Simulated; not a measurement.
MgFBr, SrFBr, BaFBr: one prototype (Janus 1T monolayer), with Mg, Sr, Ba on the same site. Each was relaxed with r2SCAN in a PAW code, and the gaps are read on those cells (d direct, i indirect). Computed values alone, no measurements; non-magnetic cells, some hypothetical.

| compound | a (Å) | gap, PBE (eV) | gap, r2SCAN (eV) | gap, HSE06 (eV) |
| --- | --- | --- | --- | --- |
| MgFBr | 3.484 | 2.91 d (Γ) | 3.53 d (Γ) | 4.02 d (Γ) |
| SrFBr | 4.110 | 3.84 d (Γ) | 4.47 d (Γ) | 4.83 d (Γ) |

Problem. Fill in the row for BaFBr.

Solution.
```json
{"compound": "BaFBr", "a (Å)": "4.418", "gap, PBE (eV)": "4.04 d (Γ)", "gap, r2SCAN (eV)": "4.67 d (Γ)", "gap, HSE06 (eV)": "5.00 d (Γ)"}
```
Around Ba lie 3 F at 2.68 Å and 3 Br at 3.16 Å; around F lie 3 Ba at 2.68 Å; around Br lie 3 Ba at 3.16 Å.

Spin-orbit coupling is left out.

The meshes of the hybrids are coarse, so their gaps aren't converged to the digits shown.

For some runs the program warns that the potential is rough where the density is thin, which bears on empty states near the vacuum.

Time and hardware: 15 timed runs behind this (inputs of 3 atoms) took 1.8 s to 2.2 min of wall time each (median 14 s), on 4 threads of various AMD EPYC, Arm Neoverse and Intel Xeon processors. The hosts were shared, and the program was a development build.
